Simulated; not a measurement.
Theory: DFT PBE, scalar-relativistic, plane waves, PAW. Cutoff 420 eV, Γ-centred meshes of about 0.25 Å⁻¹ or finer for metals and 0.3 Å⁻¹ for insulators (2π included), Gaussian smearing. No spin polarisation.

These are static total energies at zero pressure.

Two relaxed structures of W₂Se:

A.

```
CELL_PARAMETERS angstrom
3.18070 0.00000 0.00000
-1.59035 2.75457 0.00000
0.00000 0.00000 12.66229
ATOMIC_POSITIONS crystal
W 0.00000 0.00000 0.58642
W 0.00000 0.00000 0.08642
W 0.33333 0.66667 0.72984
W 0.66667 0.33333 0.22984
Se 0.00000 0.00000 0.37759
Se 0.00000 0.00000 0.87759
```

B.

```
CELL_PARAMETERS angstrom
-1.50334 2.27258 3.63175
1.50334 -2.27258 3.63175
1.50334 2.27258 -3.63175
ATOMIC_POSITIONS crystal
W 0.81473 0.81473 0.00000
W 0.18527 0.18527 0.00000
Se 0.50000 0.00000 0.50000
```

Problem. Which form is favoured at zero pressure, and by what margin per atom?

Solution. A is lower, by 166 meV/atom. A has space group P6_3mc (No. 186), 18.5 Å³/atom and no gap on its mesh; B has space group Immm (No. 71), 16.5 Å³/atom and no gap. Counting Se atoms around W (those within 1.25 times the shortest such distance or 1.15 times the sum of covalent radii; a slash parts the counts of unlike sites), A has W 1/3 and B has W 4. The lower one is the more open, so pressure narrows the difference. Even the lower one lies +0.38 eV/atom against the reference forms of the elements (uncorrected), so neither is stable at this level. Both come from trial cells of a structure search.

Spin–orbit coupling, which can matter for W, is left out. With atoms moved at random, A came back. B had no clear such test and can be a saddle point.

Wall times, where recorded: PBE cell relaxation (2 runs, 3 to 6 atoms), 2.6 to 3.2 min each on one thread; PBE phonon run, 30 min on 3 threads. They ran on Intel Xeon at 2.7 GHz. Launch command of the longest: `dft run input.yaml --threads 3 --pin off --max-ram 7680MiB --backend cpu --events-out ev --progress --plain --runs-dir out`. The times give a sense of scale, and aren't a controlled comparison. The hosts were shared, so the times are rough. The program was a development build.
